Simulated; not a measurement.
Structure search for Gd2YN3

Level of theory: DFT PBE, scalar-relativistic, plane waves, PAW. Settings: cutoff 420 eV, Γ-centred meshes spaced at most about 0.3 Å⁻¹, and about 0.25 Å⁻¹ or finer for metals (2π included), Gaussian smearing. Spin is collinear.

Energies over the elements count from the elements' standard structures at the same level (N₂ as a molecule), with no fitted energy shifts.

All energies are static (0 K, no zero-point motion). Larger cells and other orderings weren't all tried, so the list isn't exhaustive. The k mesh leaves some 4 meV/atom of noise in the energy of each metallic cell. The 4f shell of Gd is treated without a Hubbard U, which places its levels poorly. The magnetic state reached may not be the lowest.

Invented guesses were relaxed alike, and ends that match in structure, energy and magnetic state were merged. ΔE counts from the first row. Coordination counts N atoms around Gd and Y (those within 1.25 times the shortest such distance or 1.15 times the sum of covalent radii, 1.27 where that leaves under three). The ends were matched against large subsets of the Crystallography Open Database and the Materials Project, so a missing match doesn't prove that a structure is unreported.

```csv
#,reached from,type and space group,atoms,Å³/atom,coordination,ΔE (meV/atom),gap on mesh (eV),moments,in databases
1,a cell proposed by chemical analogy,C2/m (No. 12),12,15.2,"Gd 6, Y 6",0,0.00,"parallel, 6.8 μB",no match
2,a cell proposed by chemical analogy,P-3m1 (No. 164),12,15.2,"Gd 6, Y 6",0,0.00,"opposed, 6.9 μB",no match
3,a cell proposed by chemical analogy,I4/mmm (No. 139),6,15.2,"Gd 6, Y 6",0,0.00,"parallel, 6.8 μB",no match
4,a cell proposed by chemical analogy,Immm (No. 71),6,15.2,"Gd 6, Y 6",0,0.00,"parallel, 6.8 μB",no match
```

The first two are tied within the noise. The first: Space group C2/m (No. 12), monoclinic, a = 6.073 Å, b = 10.518 Å, c = 6.074 Å, β = 109.5°. Y has 6 N at 2.47 Å, 9 Gd at 3.51 Å and 3 Y at 3.51 Å; Gd on a site of symmetry 2 has 6 N at 2.48–2.49 Å, 8 Gd at 3.50–3.51 Å and 4 Y at 3.51 Å; Gd on a site of symmetry 2/m has 6 N at 2.48 Å, 6 Y at 3.51 Å and 6 Gd at 3.51 Å; Gd on a second site of symmetry 2/m is surrounded by 6 N at 2.48–2.49 Å, 8 Gd at 3.50–3.51 Å and 4 Y at 3.51 Å; N on a site of symmetry 1 has 2 Y at 2.47 Å and 4 Gd at 2.48–2.49 Å; 1 more site not described. Its energy over the elements is −1.60 eV/atom. It lies below the elements, which doesn't yet make it stable against other compounds or structures. An observed structure of this formula, if there is one, may be missing.

```yaml
crystal:
  lattice:
    - [3.03641, -5.25917, 0.00000]
    - [3.03641, 5.25917, 0.00000]
    - [-2.02398, 0.00000, 5.72673]
  atoms:
    - { symbol: Y, position: [0.83332, 0.16668, 0.00000] }
    - { symbol: Y, position: [0.16668, 0.83332, 0.00000] }
    - { symbol: Gd, position: [0.33313, 0.66687, 0.50000] }
    - { symbol: Gd, position: [0.66687, 0.33313, 0.50000] }
    - { symbol: Gd, position: [0.50000, 0.50000, 0.00000] }
    - { symbol: Gd, position: [0.00000, 0.00000, 0.50000] }
    - { symbol: N, position: [0.91791, 0.58263, 0.24791] }
    - { symbol: N, position: [0.41737, 0.08209, 0.75209] }
    - { symbol: N, position: [0.58263, 0.91791, 0.24791] }
    - { symbol: N, position: [0.08209, 0.41737, 0.75209] }
    - { symbol: N, position: [0.24737, 0.24737, 0.24796] }
    - { symbol: N, position: [0.75263, 0.75263, 0.75204] }
```

The second: Space group P-3m1 (No. 164), trigonal, a = 3.506 Å, c = 8.591 Å. Y has 6 N at 2.47 Å, 6 Gd at 3.50 Å and 6 Y at 3.51 Å; around Gd lie 6 N at 2.49 Å, 3 Y at 3.50 Å and 9 Gd at 3.51–3.53 Å; N on a site of symmetry 3m has 3 Y at 2.47 Å and 3 Gd at 2.49 Å; around N on a site of symmetry -3m lie 6 Gd at 2.49 Å. Counting N atoms around Gd and Y, the first and the second both have Gd 6, Y 6. Cells relaxed within their symmetry can be saddle points.

```xyz
12
Lattice="3.5057 0.0000 0.0000 -1.7529 3.0361 0.0000 0.0000 0.0000 17.1829" Properties=species:S:1:pos:R:3 pbc="T T T"
Y     0.0000    0.0000   12.8871
Y     0.0000    0.0000    4.2957
Gd    0.0000    2.0240   15.7386
Gd    1.7529    1.0120    1.4443
Gd    0.0000    2.0240    7.1472
Gd    1.7529    1.0120   10.0357
N     1.7529    1.0120   14.2963
N     0.0000    2.0240    2.8866
N     0.0000    0.0000    0.0000
N     1.7529    1.0120    5.7048
N     0.0000    2.0240   11.4780
N     0.0000    0.0000    8.5914
```

Some structure types and database cells were kept out of the candidates from the start, so a known form may be missing.
